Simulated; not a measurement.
Polymorphs of Si₃Bi₂TeSe₂

Computed with an electronic-structure code, DFT PBE, scalar-relativistic, plane waves, PAW. All cells share a 420 eV cutoff and Γ-centred k meshes spaced at most about 0.3 Å⁻¹ (about 0.25 or finer for metals, 2π included). No spin polarisation.

Formation energies are uncorrected and refer to the elements' standard structures at the same level.

Temperature and zero-point effects are left out. The comparison covers the computed candidates alone. For metals, differences of a few meV/atom aren't resolved. Weakly bound directions are ill-defined at this level, which has no dispersion term (Amm2, P-3m1, P3m1), and this can change margins and order among such cells. These runs have no spin–orbit coupling, which can matter for Bi and Te. The reference forms of Se and Te are held partly by dispersion forces, which this level lacks.

Invented guesses were relaxed alike, and ends that match in structure were merged. ΔE counts from the first row. Coordination counts Se or Te atoms around Bi and Si (for each partner element, those within 1.25 times its shortest distance or 1.15 times the sum of covalent radii, where it is the nearest in units of that sum or under 1.3; a plus sign parts groups by distance over the sum of covalent radii; the shortest distance is added where it exceeds 1.18 times the sum of covalent radii; a slash parts the counts of unlike sites). The ends were matched against large subsets of the Crystallography Open Database and the Materials Project, so a missing match doesn't prove that a structure is unreported.

| # | reached from | type and space group | atoms | Å³/atom | coordination | ΔE (meV/atom) | gap on mesh (eV) | in databases |
| --- | --- | --- | --- | --- | --- | --- | --- | --- |
| 1 | a relaxed cell, shaken at random and relaxed again | Cm (No. 8) | 8 | 25.3 | Si 1/1+2/6 from 3.7 Å, Bi 5+1/6 | 0 | 0.00 | no match |
| 2 | a cell proposed by chemical analogy | Amm2 (No. 38) | 8 | 39.0 | Si 2, Bi 2 from 4.3 Å | 12 | 0.00 | no match |
| 3 | a cell proposed by chemical analogy | P-3m1 (No. 164) | 8 | 26.3 | Si 3 from 3.4 Å/6 from 4.1 Å, Bi 6 | 70 | 0.00 | no match |
| 4 | a cell proposed by chemical analogy | P3m1 (No. 156) | 8 | 26.3 | Si 3/6, Bi 3 from 3.9 Å/3 from 4.0 Å | 75 | 0.00 | no match |

The lowest: Space group Cm (No. 8), monoclinic, a = 6.885 Å, b = 3.814 Å, c = 15.733 Å, β = 101.7°. Si on its first site has 1 Se at 2.43 Å, 2 Si at 2.58 Å and 2 Se at 2.80 Å; Si on its second site is surrounded by 3 Si at 2.39–2.44 Å and 2 Si at 2.58 Å; around Bi on its first site lie 3 Se at 2.97–3.01 Å and 3 Te at 3.24–3.25 Å; around Te lie 6 Bi at 3.16–3.25 Å and 6 Te at 3.81–3.94 Å; Se on its first site has 1 Si at 2.37 Å and 3 Bi at 2.97–3.01 Å; 3 more sites not described. Its energy over the elements is +0.05 eV/atom. A positive value: parting into the elements would lower its energy. An observed structure of this formula, if there is one, may be missing.

```
Si Bi Te Se
1.0
     3.44266   -1.90678    0.00000
     3.44266    1.90678    0.00000
    -3.18994    0.00000   15.40645
Si Bi Te Se
3 2 1 2
Direct
  0.60845 0.60845 0.40110
  0.24112 0.24112 0.50796
  0.94624 0.94624 0.56628
  0.38747 0.38747 0.84867
  0.18406 0.18406 0.14626
  0.78382 0.78382 0.00058
  0.00551 0.00551 0.72021
  0.85167 0.85167 0.30893
```

The second: Space group Amm2 (No. 38), orthorhombic, a = 7.505 Å, b = 4.208 Å, c = 19.768 Å. Si on a site of symmetry mm2 has 2 Te at 2.58 Å and 2 Bi at 2.70 Å; around Bi lie 3 Si at 2.70–2.73 Å and 1 Bi at 3.21 Å; around Te lie 2 Si at 2.58 Å; Se on its first site has 2 Si at 2.37 Å; 2 more sites not described. The shortest distance is 2.37 Å (Si–Se) in the first and 2.36 Å (Si–Se) in the second. The first holds Si–Si nets (shortest 2.39 Å); in the second the shortest Si–Si distance is 3.69 Å. Cells relaxed within their symmetry can be saddle points.

```yaml
crystal:
  lattice:
    - [7.50544, 0.00000, 0.00000]
    - [0.00000, 2.10397, 9.88418]
    - [0.00000, -2.10397, 9.88418]
  atoms:
    - { symbol: Si, position: [0.00000, 0.24589, 0.24589] }
    - { symbol: Si, position: [0.24614, 0.57580, 0.57580] }
    - { symbol: Si, position: [0.75386, 0.57580, 0.57580] }
    - { symbol: Bi, position: [0.71412, 0.16266, 0.16266] }
    - { symbol: Bi, position: [0.28588, 0.16266, 0.16266] }
    - { symbol: Te, position: [0.00000, 0.82171, 0.82171] }
    - { symbol: Se, position: [0.50000, 0.50477, 0.50477] }
    - { symbol: Se, position: [0.00000, 0.50171, 0.50171] }
```

Some structure types and database cells were kept out of the candidates from the start, so a known form may be missing.
